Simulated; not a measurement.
## Bands of CuO

```yaml
crystal:
  lattice:
    - [0.00000, 2.26180, 2.26180]
    - [2.26180, 0.00000, 2.26180]
    - [2.26180, 2.26180, 0.00000]
  atoms:
    - { symbol: Cu, position: [0.00000, 0.00000, 0.00000] }
    - { symbol: O, position: [0.25000, 0.25000, 0.25000] }
```

Atom numbers follow the list: Cu1, O2.

The cell was built from the zincblende type and relaxed in the same program, and has space group F-43m; it needn't be a known or the stable phase.

These are results of DFT, PBE, all-electron LAPW, scalar-relativistic, not measurements.

Settings: a Γ-centred 16×16×16 k mesh, Fermi–Dirac smearing of 0.05 eV, basis error target 1 meV/atom, no spin polarisation.

Points in fractions of the reciprocal vectors of this cell: Γ (0, 0, 0), X (-0.5, -0.5, 0), U (-0.375, -0.375, 0.25), K (-0.375, 0, 0.375), L (0, 0, 0.5), W (-0.5, -0.25, 0.25). The path joins them by straight lines in the order Γ–X–U–K–Γ–L–W–X; legs that retrace an earlier one aren't tabulated. Energies are in eV from the Fermi level.

**Question.** Metal or insulator at this level of theory?

**Answer.** No gap opens: metallic or semimetallic.

**Question.** Tabulate bands 12 to 16, counted from the lowest band of the run, along the path.

**Answer.** 
| k (1/Å) | point | band 12 | band 13 | band 14 | band 15 | band 16 |
| --- | --- | --- | --- | --- | --- | --- |
| 0.00 | Γ | 0.80 | 0.80 | 0.80 | 0.93 | 14.31 |
| 0.20 |  | 0.44 | 0.72 | 0.72 | 1.50 | 13.90 |
| 0.40 |  | 0.15 | 0.48 | 0.48 | 2.35 | 12.99 |
| 0.60 |  | -0.13 | 0.12 | 0.12 | 3.34 | 12.01 |
| 0.79 |  | -0.47 | -0.31 | -0.31 | 4.32 | 11.12 |
| 0.99 |  | -0.86 | -0.71 | -0.71 | 5.13 | 10.43 |
| 1.19 |  | -1.23 | -1.02 | -1.02 | 5.65 | 10.03 |
| 1.39 | X | -1.40 | -1.13 | -1.13 | 5.82 | 9.92 |
| 1.46 |  | -1.44 | -1.12 | -1.11 | 5.85 | 9.92 |
| 1.53 |  | -1.52 | -1.09 | -1.07 | 5.95 | 9.91 |
| 1.60 |  | -1.61 | -1.05 | -1.04 | 6.11 | 9.88 |
| 1.67 |  | -1.67 | -1.03 | -0.97 | 6.32 | 9.83 |
| 1.74 |  | -1.70 | -1.03 | -0.89 | 6.56 | 9.75 |
| 1.81 |  | -1.69 | -1.05 | -0.80 | 6.83 | 9.60 |
| 1.88 | U | -1.64 | -1.08 | -0.69 | 7.12 | 9.38 |
| 2.00 |  | -1.62 | -1.14 | -0.62 | 7.30 | 9.27 |
| 2.12 |  | -1.62 | -1.23 | -0.55 | 7.49 | 9.20 |
| 2.24 |  | -1.63 | -1.28 | -0.52 | 7.62 | 9.17 |
| 2.37 |  | -1.63 | -1.28 | -0.52 | 7.62 | 9.17 |
| 2.49 |  | -1.62 | -1.23 | -0.55 | 7.49 | 9.20 |
| 2.61 |  | -1.62 | -1.14 | -0.62 | 7.30 | 9.27 |
| 2.73 | K | -1.64 | -1.08 | -0.69 | 7.12 | 9.38 |
| 2.94 |  | -1.43 | -1.19 | -0.36 | 7.64 | 8.71 |
| 3.15 |  | -1.30 | -1.04 | -0.02 | 6.49 | 9.59 |
| 3.36 |  | -0.98 | -0.64 | 0.28 | 5.05 | 10.79 |
| 3.57 |  | -0.52 | -0.11 | 0.52 | 3.68 | 11.49 |
| 3.78 |  | -0.07 | 0.39 | 0.68 | 2.48 | 12.50 |
| 3.99 |  | 0.37 | 0.70 | 0.77 | 1.53 | 13.68 |
| 4.20 | Γ | 0.80 | 0.80 | 0.80 | 0.93 | 14.31 |
| 4.38 |  | 0.44 | 0.77 | 0.77 | 1.39 | 13.81 |
| 4.55 |  | 0.03 | 0.67 | 0.67 | 2.08 | 12.67 |
| 4.72 |  | -0.44 | 0.52 | 0.52 | 2.94 | 11.39 |
| 4.89 |  | -0.93 | 0.35 | 0.35 | 3.88 | 10.19 |
| 5.06 |  | -1.38 | 0.17 | 0.17 | 4.83 | 9.14 |
| 5.23 |  | -1.69 | 0.03 | 0.03 | 5.68 | 8.29 |
| 5.41 | L | -1.80 | -0.02 | -0.02 | 6.10 | 7.87 |
| 5.55 |  | -1.80 | -0.10 | -0.05 | 6.26 | 7.87 |
| 5.69 |  | -1.77 | -0.32 | -0.13 | 6.69 | 7.86 |
| 5.83 |  | -1.73 | -0.61 | -0.24 | 7.29 | 7.88 |
| 5.97 |  | -1.68 | -0.93 | -0.37 | 7.65 | 8.25 |
| 6.11 |  | -1.64 | -1.22 | -0.49 | 7.65 | 8.99 |
| 6.25 |  | -1.64 | -1.42 | -0.57 | 7.61 | 9.61 |
| 6.39 | W | -1.68 | -1.46 | -0.60 | 7.60 | 9.80 |
| 6.49 |  | -1.68 | -1.45 | -0.61 | 7.47 | 9.80 |
| 6.59 |  | -1.67 | -1.40 | -0.65 | 7.16 | 9.82 |
| 6.69 |  | -1.66 | -1.34 | -0.73 | 6.77 | 9.84 |
| 6.79 |  | -1.63 | -1.27 | -0.82 | 6.39 | 9.87 |
| 6.88 |  | -1.56 | -1.20 | -0.94 | 6.08 | 9.90 |
| 6.98 |  | -1.46 | -1.15 | -1.06 | 5.88 | 9.91 |
| 7.08 | X | -1.40 | -1.13 | -1.13 | 5.82 | 9.92 |

The run behind this (2 atoms in its input) took 57 s (wall time) on one thread of AMD EPYC 7R43 (Zen 3), with a peak memory of 0.5 GiB. Launch command: `dft run input.yaml --threads 1 --pin off --max-ram 2048MiB --backend cpu --events-out ev --progress --plain --runs-dir out`. The host was shared with other jobs. The program was a development build.
